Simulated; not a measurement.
The calculation used an electronic-structure code, DFT PBE, scalar-relativistic, plane waves, PAW. Settings: cutoff 420 eV, Γ-centred meshes spaced at most about 0.3 Å⁻¹, and about 0.25 Å⁻¹ or finer for metals (2π included), Gaussian smearing. No spin polarisation.

Each guess is relaxed in cell and atoms at zero pressure, on a coarse mesh first where it starts far from rest and then on a converged one. The steps can't lower the symmetry of the start, but it can rise. Energies are static (0 K, no zero-point motion).

Two unrelaxed guesses for Sc2SiF2:

Guess 1.

```yaml
crystal:
  lattice:
    - [4.28261, 0.00000, 0.00000]
    - [-2.14131, 3.70885, 0.00000]
    - [0.00000, 0.00000, 5.62526]
  atoms:
    - { symbol: Sc, position: [0.00000, 0.00000, 0.77590] }
    - { symbol: Sc, position: [0.00000, 0.00000, 0.22410] }
    - { symbol: Si, position: [0.33333, 0.66667, 0.00000] }
    - { symbol: F, position: [0.66667, 0.33333, 0.50000] }
    - { symbol: F, position: [0.33333, 0.66667, 0.50000] }
```

Guess 2.

```yaml
crystal:
  lattice:
    - [3.90990, 0.00000, 0.00000]
    - [0.00000, 3.90990, 0.00000]
    - [0.00000, 0.00000, 9.62206]
  atoms:
    - { symbol: Sc, position: [0.00000, 0.00000, 0.50000] }
    - { symbol: Sc, position: [0.50000, 0.50000, 0.50000] }
    - { symbol: Sc, position: [0.00000, 0.50000, 0.86944] }
    - { symbol: Sc, position: [0.50000, 0.00000, 0.13056] }
    - { symbol: Si, position: [0.00000, 0.50000, 0.23742] }
    - { symbol: Si, position: [0.50000, 0.00000, 0.76258] }
    - { symbol: F, position: [0.00000, 0.00000, 0.00000] }
    - { symbol: F, position: [0.50000, 0.50000, 0.00000] }
    - { symbol: F, position: [0.00000, 0.50000, 0.63882] }
    - { symbol: F, position: [0.50000, 0.00000, 0.36118] }
```

Question: Do they relax into the same structure? If not, which is lower?

Answer: No. Guess 2 ends lower, by 258 meV/atom. Guess 1: P-6m2 at 17.9 Å³/atom → P-6m2 at 15.3 Å³/atom; Guess 2: P4/nmm at 14.7 Å³/atom → P4/nmm at 14.8 Å³/atom. The shortest distance is 2.16 Å (F–F) in the end of guess 1 and 2.21 Å (Sc–F) in the end of guess 2. End of guess 1. Conventional cell: a = 3.733 Å, c = 6.335 Å. Sc has 6 F at 2.60 Å, 3 Si at 2.75 Å and 1 Sc at 2.92 Å; Si is surrounded by 6 Sc at 2.75 Å and 2 F at 3.17 Å; around F on its first site lie 3 F at 2.16 Å and 6 Sc at 2.60 Å; 1 more site not described. End of guess 2. Conventional cell: a = 4.011 Å, c = 9.173 Å. Sc on a site of symmetry -4m2 is surrounded by 4 F at 2.21 Å, 4 Sc at 2.84 Å and 4 Si at 2.90 Å; Si is surrounded by 8 Sc at 2.90–3.06 Å and 9 F at 3.04–3.19 Å; F on a site of symmetry -4m2 has 4 Sc at 2.41 Å, 4 F at 2.84 Å and 4 Si at 3.19 Å; 2 more sites not described.

Ends held by symmetry can be saddle points. Neither end is the lowest form computed: that has space group I4/mmm (No. 139) and lies 0.38 eV/atom below the better end. Some candidate types were left out of the draw beforehand, so a known form may be missing.
